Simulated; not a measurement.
An input and the part of its output that reports the observables at the nuclei.

The cell is an entry of the Crystallography Open Database (COD), its atoms then relaxed with PBE in this cell.

```yaml
crystal:
  lattice:
    - [5.779, 0.0, 0.0]
    - [0.0, 6.197, 0.0]
    - [0.0, 0.0, 2.914]
  atoms:
    - { symbol: Ge, position: [0.1657019076, 0.6280627446, 0.0] }
    - { symbol: Ge, position: [0.8342980924, 0.3719372554, 0.0] }
    - { symbol: Ge, position: [0.3342980924, 0.1280627446, 0.5] }
    - { symbol: Ge, position: [0.6657019076, 0.8719372554, 0.5] }
    - { symbol: Pt, position: [0.0, 0.0, 0.0] }
    - { symbol: Pt, position: [0.5, 0.5, 0.5] }
kpoints:
  mp_grid: { grid: [8, 8, 16] }
scf:
  occupations: { method: fermi_dirac, width: 0.05 }
hamiltonian:
  xc: lda
  pseudopotentials: { kind: paw }
output:
  forces: true
  stress: true
  populations: true
  efg: { quadrupole_moments_barn: { Ge: -0.196 }, contact_densities: true }
  write_density: true
  write_potential: true
  elf: true
  volumetric_format: npy
```

```sh
dft run input.yaml --threads 1 --pin off --max-ram 3072MiB --backend cpu --events-out ev --progress --plain --runs-dir out
```

Of the output, the block on the nuclei alone is shown; the set-up, the SCF iterations, energies, forces and stress are cut. One atom of each set with nearly equal values is shown.

```
--- PAW observables at the nuclei: V_zz in 10²¹ V/m², potentials from the cell's mean, atoms counted from 1 ---
  atom   1  Ge V_zz =    +9.569652   η = 0.6390   by run symmetry: allowed   C_q = -45.3531 MHz
            electrostatic potential = -4329.033153 V   contact ρ = 209220.138176 e/Å³
  atom   5  Pt V_zz =   +14.841885   η = 0.4394   by run symmetry: allowed
            electrostatic potential = -16117.393854 V   contact ρ = 12038633.582610 e/Å³
```

The run took 30 s of wall time (28 s of CPU time) and 1.1 GiB at its peak, on 1 thread of AMD EPYC 9R45 (Zen 5) (x86_64; 16 cores open to the job, memory cap 3.0 GiB, no GPU), a shared host with a load of 0.4 a core.

The run finds no gap above 0.1 eV (a metal, or nearly one), so the gradients can move by 10 % or more with the k-mesh. Spin–orbit coupling is left out, which by the program's warning shifts gradients at and beside heavy atoms such as Pt by some per cent, and by up to a factor of two.
